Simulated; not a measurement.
Level of theory: DFT PBE, scalar-relativistic, plane waves, PAW. Several structures of LaMn3N4 were relaxed, and the powder pattern of one of them was computed from 10° to 70° in 2θ (λ = 1.5406 Å; lines under 1 % are left out).

Cu Kα1 powder pattern (kinematic, no thermal factors).
```
2θ (°)  relative intensity
 19.46                  11
 27.65                  19
 34.04                 100
 39.51                  36
 44.40                  12
 48.91                   7
 57.11                  38
 60.92                   5
 64.61                   3
 68.18                  36
```

Question: Which structure gives it?
A. Space group P-42m (No. 111), tetragonal, a = 4.685 Å, c = 4.617 Å. La has 4 N at 2.34 Å and 12 Mn at 3.29–3.31 Å; Mn on a site of symmetry 222 is surrounded by 4 N at 1.91 Å, 4 La at 3.29 Å and 8 Mn at 3.29–3.31 Å; around N lie 3 Mn at 1.91–1.98 Å and 1 La at 2.34 Å; 1 more site not described.
B. Space group P-43m (No. 215), cubic, a = 4.558 Å. La has 4 N at 2.35 Å and 12 Mn at 3.22 Å; Mn is surrounded by 4 N at 1.88 Å, 4 La at 3.22 Å and 8 Mn at 3.22 Å; around N lie 3 Mn at 1.88 Å and 1 La at 2.35 Å.
C. Space group Pm-3m (No. 221), cubic, a = 4.609 Å. La is surrounded by 6 N at 2.30 Å and 12 Mn at 3.26 Å; Mn has 6 N at 2.30 Å, 4 La at 3.26 Å and 8 Mn at 3.26 Å; around N on a site of symmetry m-3m lie 6 Mn at 2.30 Å; 1 more site not described.

Answer: B. Its strongest line, at 2θ = 34.04°, has d = λ/(2 sin θ) = 2.632 Å and is the (1 1 1) reflection of the conventional P-43m cell with a = 4.558 Å. The others have their strongest lines at 33.3° (A); 39.1° (C).

The cells needn't be stable.
